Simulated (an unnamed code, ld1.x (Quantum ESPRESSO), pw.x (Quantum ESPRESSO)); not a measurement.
Ca: does the PAW potential hold in the solid?

Ca (Z = 20), PAW, made with ld1.x (Quantum ESPRESSO) 7.5 (PBE, scalar-relativistic). Core [Ne], reference 3s2 3p6 3d1 4s1 4p0. Waves: 3s (bound): rcut 1.55, rcutus 1.65 bohr; 4s (bound): rcut 1.55, rcutus 1.65 bohr; 3p (bound): rcut 1.75, rcutus 1.85 bohr; 4p (bound, empty): rcut 1.75, rcutus 1.85 bohr; 3d (bound): rcut 3.10, rcutus 3.40 bohr; 3d channel at 1.4 Ry: rcut 3.10, rcutus 3.40 bohr. Local part: all-electron potential smoothed inside 3.10 bohr (lloc = -2). Core correction: Bessel-smoothed model core inside 0.95 bohr. Augmentation charge: BESSEL, radius 1.30 bohr.

Crystal test: bcc Ca in pw.x 7.5, no spin, 11³ k-points, Fermi–Dirac smearing 0.01 Ry, cutoffs 50/400 Ry. The reference is all-electron LAPW (unnamed code) with the same functional, mesh and smearing; V0 and B0 come from Birch–Murnaghan fits to the pressures at five volumes. Errors are pseudo minus all-electron; Δ is the rms difference of the E(V) curves that follow from these fits, minima aligned, over ±6 % about the mean V0. Mesh and smearing are coarse, so the numbers serve the comparison and aren't converged zero-temperature values; the lattice is a test structure that the element need not adopt.

All-electron: a0 = 4.386 Å (V0 = 42.19 Å³/atom), B0 = 17.2 GPa.

Problem. How far does the potential miss the all-electron equation of state?

Solution. mean pressure error (GPa): +0.59; a0 (Å): 4.433; a0 error (%): +1.06; B0 error (%): +1.6; Δ (meV/atom): 5.2. This is a poor potential for the solid.

```
V (Å³/atom)  P all-electron (GPa)  P pseudo (GPa)
     40.073                  0.96            1.66
     41.127                  0.46            1.09
     42.182                  0.00            0.59
     43.237                 -0.40            0.13
     44.291                 -0.77           -0.29
```

Problem. At the middle volume, how do free energy and pressure move when the wave cutoff is lowered (ecutrho held at 400 Ry)?

Solution.

| cutoff (Ry) | shift of F (meV/atom) | shift of P (GPa) |
| --- | --- | --- |
| 22 | +223.2 | -4.80 |
| 30 | +37.4 | -0.23 |
| 40 | +5.0 | -0.16 |

The run at the middle volume (56 k-points, 8 iterations) took about 25 s on one core of a shared host (Neoverse-V1, 32 threads, 247 GiB, load 12).
